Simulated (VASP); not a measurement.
# SiC: deformation potentials

SiC, P6_3mc (no. 186), 4 atoms in the cell. PBE, strained cells; PAW potentials Si, C (PBE set).

Relative volume step: 0.01.

## Input

INCAR.step1:
```
SYSTEM = SiC
PREC = Accurate ; ENCUT = 600
EDIFF = 1E-7 ; ISMEAR = 0
SIGMA = 0.05 ; ALGO = Normal
LREAL = .FALSE. ; LASPH = .TRUE.
NELM = 100 ; LWAVE = .FALSE.
LCHARG = .FALSE. ; IBRION = 2
NSW = 30 ; ISIF = 3
EDIFFG = -0.005 ; KPAR = 4
```

INCAR.step2, as INCAR.step1 but for:
```
- ENCUT = 600
- EDIFF = 1E-7
- NSW = 30
- ISIF = 3
+ ENCUT = 640
+ EDIFF = 1E-6
+ NSW = 15
```

KPOINTS.step1:
```
k-points
0
Gamma
  8 8 5
```

KPOINTS.step2:
```
Automatic mesh
0
Gamma
  12 12 7
  0 0 0
```

POSCAR.step1:
```
SiC
1.0
    3.0760000000      0.0000000000      0.0000000000
   -1.5380000000      2.6638941400      0.0000000000
    0.0000000000      0.0000000000      5.0480000000
Si C
2 2
Direct
    0.6666666700      0.3333333300      0.5000000000
    0.3333333300      0.6666666700      0.0000000000
    0.6666666700      0.3333333300      0.8850000000
    0.3333333300      0.6666666700      0.3850000000
```

POSCAR.step2:
```
SiC
1.0
    3.0911200779      0.0000000000      0.0000000000
   -1.5455600389      2.6769885115      0.0000000000
    0.0000000000      0.0000000000      5.0728434672
Si C
2 2
Direct
    0.6666666700      0.3333333300      0.5045772880
    0.3333333300      0.6666666700      0.0045772880
    0.6666666700      0.3333333300      0.8804227120
    0.3333333300      0.6666666700      0.3804227120
```

POSCAR.step3:
```
SiC
1.0
    3.1013896552      0.0000000000      0.0000000000
   -1.5506948276      2.6858822264      0.0000000000
    0.0000000000      0.0000000000      5.0896968916
Si C
2 2
Direct
    0.6666666700      0.3333333300      0.5045772880
    0.3333333300      0.6666666700      0.0045772880
    0.6666666700      0.3333333300      0.8804227120
    0.3333333300      0.6666666700      0.3804227120
```

POSCAR.step4:
```
SiC
1.0
    3.0807818064      0.0000000000      0.0000000000
   -1.5403909032      2.6680353058      0.0000000000
    0.0000000000      0.0000000000      5.0558773088
Si C
2 2
Direct
    0.6666666700      0.3333333300      0.5045772880
    0.3333333300      0.6666666700      0.0045772880
    0.6666666700      0.3333333300      0.8804227120
    0.3333333300      0.6666666700      0.3804227120
```

Commands (each step's output is kept before the next begins):
```
cat potpaw_PBE.64/Si/POTCAR potpaw_PBE.64/C/POTCAR > POTCAR
cp INCAR.step1 INCAR
cp KPOINTS.step1 KPOINTS
cp POSCAR.step1 POSCAR
mpirun -np 4 vasp_std > vasp.out
rm WAVECAR CHG
cp INCAR.step2 INCAR
cp KPOINTS.step2 KPOINTS
cp POSCAR.step2 POSCAR
mpirun -np 4 vasp_std > vasp.out
rm WAVECAR CHG
cp POSCAR.step3 POSCAR
mpirun -np 4 vasp_std > vasp.out
rm WAVECAR CHG
cp POSCAR.step4 POSCAR
mpirun -np 4 vasp_std > vasp.out
```

## Result

- Gap against ln V (eV): 1.76
- Direct gap at Γ against ln V (eV): -8.33
- Gap under pressure, all axes scaled alike (meV/GPa): -8.2
- Gap on the mesh run (eV): 2.303
- Modulus for equal scaling of all axes (GPa): 213

VASP 6.6.1 took 46 s on 4 cores (Intel Xeon 6975P-C (Granite Rapids)), a shared host.
